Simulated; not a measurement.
Method: DFT PBE, scalar-relativistic, plane waves, PAW. Settings: cutoff 420 eV, Γ-centred meshes spaced at most about 0.3 Å⁻¹, and about 0.25 Å⁻¹ or finer for metals (2π included), Gaussian smearing. No spin polarisation.

Each guess is relaxed in cell and atoms at zero pressure, on a coarse mesh first where it starts far from rest and then on a converged one. The steps can't lower the symmetry of the start, but it can rise. Energies are static (0 K, no zero-point motion).

Two unrelaxed guesses for Zr2Al3N5:

A.

```cif
data_structure
_symmetry_space_group_name_H-M 'R-3m:H'
_symmetry_Int_Tables_number 166
_cell_length_a 3.3432
_cell_length_b 3.3432
_cell_length_c 40.9454
_cell_angle_alpha 90.000
_cell_angle_beta 90.000
_cell_angle_gamma 120.000
_cell_volume 396.33
loop_
_atom_site_label
_atom_site_type_symbol
_atom_site_symmetry_multiplicity
_atom_site_Wyckoff_symbol
_atom_site_fract_x
_atom_site_fract_y
_atom_site_fract_z
_atom_site_occupancy
Zr1 Zr 6 c 0.66667 0.33333 0.93333 1
Al1 Al 3 a 0.00000 0.00000 0.00000 1
Al2 Al 6 c 0.33333 0.66667 0.86667 1
N1 N 6 c 0.33333 0.66667 0.96667 1
N2 N 6 c 0.00000 0.00000 0.90000 1
N3 N 3 b 0.66667 0.33333 0.83333 1
```

B.

```cif
data_structure
_symmetry_space_group_name_H-M 'I4/mmm'
_symmetry_Int_Tables_number 139
_cell_length_a 3.3432
_cell_length_b 3.3432
_cell_length_c 23.6399
_cell_angle_alpha 90.000
_cell_angle_beta 90.000
_cell_angle_gamma 90.000
_cell_volume 264.22
loop_
_atom_site_label
_atom_site_type_symbol
_atom_site_symmetry_multiplicity
_atom_site_Wyckoff_symbol
_atom_site_fract_x
_atom_site_fract_y
_atom_site_fract_z
_atom_site_occupancy
Zr1 Zr 4 e 0.50000 0.50000 0.40000 1
Al1 Al 4 e 0.50000 0.50000 0.20000 1
Al2 Al 2 b 0.50000 0.50000 0.00000 1
N1 N 4 e 0.50000 0.50000 0.10000 1
N2 N 4 e 0.00000 0.00000 0.20000 1
N3 N 2 a 0.00000 0.00000 0.00000 1
```

Question: Where do they end, and which end is lower?

Answer: A ends lower, by 126 meV/atom. A: R-3m at 13.2 Å³/atom → R-3m at 10.0 Å³/atom; B: I4/mmm at 13.2 Å³/atom → I4/mmm at 10.5 Å³/atom. Counting N atoms around Al and Zr (those within 1.25 times the shortest such distance or 1.15 times the sum of covalent radii, 1.27 where that leaves under three; a plus sign parts nearer from farther groups; a slash parts the counts of unlike sites), the end of A has Zr 6, Al 6 and the end of B has Zr 6, Al 1+5/6. End of A. Conventional cell: a = 3.017 Å, c = 38.103 Å. Zr is surrounded by 6 N at 2.28 Å, 6 Zr at 3.02 Å and 6 Al at 3.12 Å; around Al on a site of symmetry -3m lie 6 N at 2.07 Å, 6 Al at 3.02 Å and 6 Zr at 3.12 Å; N on a site of symmetry 3m has 3 Al at 2.07 Å and 3 Zr at 2.28 Å; 3 more sites not described. End of B. Conventional cell: a = 3.101 Å, c = 21.787 Å. Around Zr lie 6 N at 2.19–2.26 Å, 4 Zr at 3.10 Å and 8 Al at 3.12–3.13 Å; Al on a site of symmetry 4mm has 1 N at 1.94 Å, 5 N at 2.13–2.19 Å, 8 Al at 2.96–3.10 Å and 4 Zr at 3.12 Å; N on a site of symmetry 4mm has 1 Al at 2.13 Å, 4 Zr at 2.19 Å and 1 Al at 2.33 Å; 3 more sites not described.

Ends held by symmetry can be saddle points.
